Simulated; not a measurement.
A single-point calculation of Ga₃Bi₄B, ordered on the zincblende lattice (I-42m) with 8 atoms a cell with the program, at the level r2SCAN. The cell was relaxed beforehand with r2SCAN.

Input file:
```yaml
crystal:
  lattice:
    - [-3.0752167323, 3.0752167323, 6.11220432]
    - [3.0752167323, -3.0752167323, 6.11220432]
    - [3.0752167323, 3.0752167323, -6.11220432]
  atoms:
    - { symbol: B, position: [0.0, 0.0, 0.0] }
    - { symbol: Bi, position: [0.3412687009, 0.3412687009, 0.4496161829] }
    - { symbol: Ga, position: [0.75, 0.25, 0.5] }
    - { symbol: Bi, position: [0.108347482, 0.6587312991, 0.0] }
    - { symbol: Ga, position: [0.5, 0.5, 0.0] }
    - { symbol: Bi, position: [0.891652518, 0.891652518, 0.5503838171] }
    - { symbol: Ga, position: [0.25, 0.75, 0.5] }
    - { symbol: Bi, position: [0.6587312991, 0.108347482, 0.0] }
kpoints:
  mp_grid: { grid: [6, 6, 6] }
  band_path:
    path:
      - [0.0, 0.0, 0.0]
      - [0.0, 0.0, 0.5]
      - [0.25, 0.25, 0.25]
      - [0.0, 0.5, 0.0]
      - [0.5, 0.5, -0.5]
      - [0.3132842649, 0.6867157351, -0.3132842649]
      - [-0.3132842649, 0.3132842649, 0.3132842649]
      - [-0.1265685298, 0.1265685298, 0.5]
      - [0.5, 0.5, -0.1265685298]
    npoints: 1
hamiltonian:
  xc: r2scan
scf:
  occupations: { method: fermi_dirac, width: 0.02 }
  n_extra_bands: 6
output:
  forces: true
  stress: true
  eigenvalues: true
```

Command: `dft run input.yaml --threads 2 --pin off --max-ram 20275MiB --backend cpu --events-out ev --progress --plain --runs-dir out`.

Problem. What wall time did it need on 2 threads of AMD EPYC 7R13 Processor (Zen 3), on a shared host, load about 2.5 per core, and what peak of host memory did it reach?

Solution. About 36 s, with a peak of 1.7 GiB.

Abridged output:
```
scf.n_extra_bands = 6 over 51 filled bands (N_el = 102.0): the run solves 57 bands
Pseudopotential: B, paw, valence charge 3, recommended cutoff 500 eV (meta_gga)
Pseudopotential: Bi, paw, valence charge 15, recommended cutoff 500 eV (meta_gga)
Pseudopotential: Ga, paw, valence charge 13, recommended cutoff 500 eV (meta_gga)
Functional definition: r2SCAN
Crystal: 8 atoms, lattice volume = 231.211 Å³
Basis set: ecut = 500 eV, 5871 PW (Γ)
Symmetry: 8 space group operations
Space group: I-42m (ITA 121)
k-points: 30 of 216 (time reversal used)
Free energy (F): -61169.863641 eV
Internal energy: -61169.862940 eV  (E = F + TS)
E sigma→0 (E₀):  -61169.863290 eV
Entropy (-TS):   -0.000701 eV (-0.088 meV/atom)
Fermi energy:    8.134684 eV
--- Per-component energies (eV) ---
  E_band       = -754.900359
  E_kinetic    = 1593.824854
  E_local      = -13176.525619
  E_nonlocal   = 3529.777132
  E_hartree    = 5268.058684
  E_xc         = -773.994319
  E_vxc        = -835.137519
  E_paw        = -48845.956518
  E_vpaw       = -2457.395052
  E_vtau       = 54.440228
  E_ewald      = -8766.570488
  E_core_change = 1.524537
  E_smearing   = -0.000701
--- Stress (GPa, compression-positive) ---
       -0.007600       0.000000       0.000000
        0.000000      -0.007600       0.000000
        0.000000       0.000000      -0.010194
  P = ⅓ Tr σ = -0.0085 GPa (-0.085 kbar)
```

Levels at the listed points, from bands.tsv (eV from the Fermi energy, bands near the gap, counted from 0):
```tsv
# k_distance	band_46	band_47	band_48	band_49	band_50	band_51	band_52	band_53	band_54
# fermi_ev = 8.134684
# [0, 0, 0] at k_distance = 0.000000
# [0, 0, 0.5] at k_distance = 0.722369
# [0.25, 0.25, 0.25] at k_distance = 0.979363
# [0, 0.5, 0] at k_distance = 1.490155
# [0.5, 0.5, -0.5] at k_distance = 2.061954
# [0.3132842649, 0.6867157351, -0.3132842649] at k_distance = 2.443445
# [-0.3132842649, 0.3132842649, 0.3132842649] at k_distance = 3.018821
# [-0.1265685298, 0.1265685298, 0.5] at k_distance = 3.400312
# [0.5, 0.5, -0.1265685298] at k_distance = 3.975688
# levels_relative_to = fermi_ev
0.000	-2.536	-2.536	-1.183	0.049	0.129	0.129	0.939	1.064	2.667
0.722	-1.464	-1.294	-1.083	-0.994	-0.841	-0.185	0.011	1.494	2.131
0.979	-2.305	-1.463	-1.463	-1.076	-0.850	0.534	1.186	1.369	1.369
1.490	-2.378	-2.168	-2.134	-1.414	-1.136	1.932	2.252	2.322	2.551
2.062	-2.537	-1.858	-1.858	-1.451	-1.451	0.870	0.923	1.280	1.280
2.443	-2.958	-2.098	-2.048	-1.283	-0.935	1.164	1.880	1.881	2.129
3.019	-2.958	-2.098	-2.048	-1.283	-0.935	1.164	1.880	1.881	2.129
3.400	-1.634	-1.609	-1.528	-1.415	-0.988	0.409	0.595	2.204	2.685
3.976	-1.634	-1.609	-1.528	-1.415	-0.988	0.409	0.595	2.204	2.685
```
In order the rows are Γ, X, P, N, M, S, S₀, R, G.

With r2SCAN the bands overlap by 0.31 eV (counted from 1, band 51 peaks at Γ and band 52 bottoms out at X): no gap. Edges are sought over the mesh and the listed points. The mean stress is close to zero (-0.01 GPa).

No spin polarisation and no zero-point or thermal motion; the cell was built from a prototype and may be hypothetical.

The runs are scalar-relativistic, without spin-orbit coupling.

Where bands overlap the cell is a metal at that level, and these k meshes limit energies, forces and stress. Overlaps of a few tenths of an eV in semilocal functionals can be an artefact that a hybrid or GW lifts.
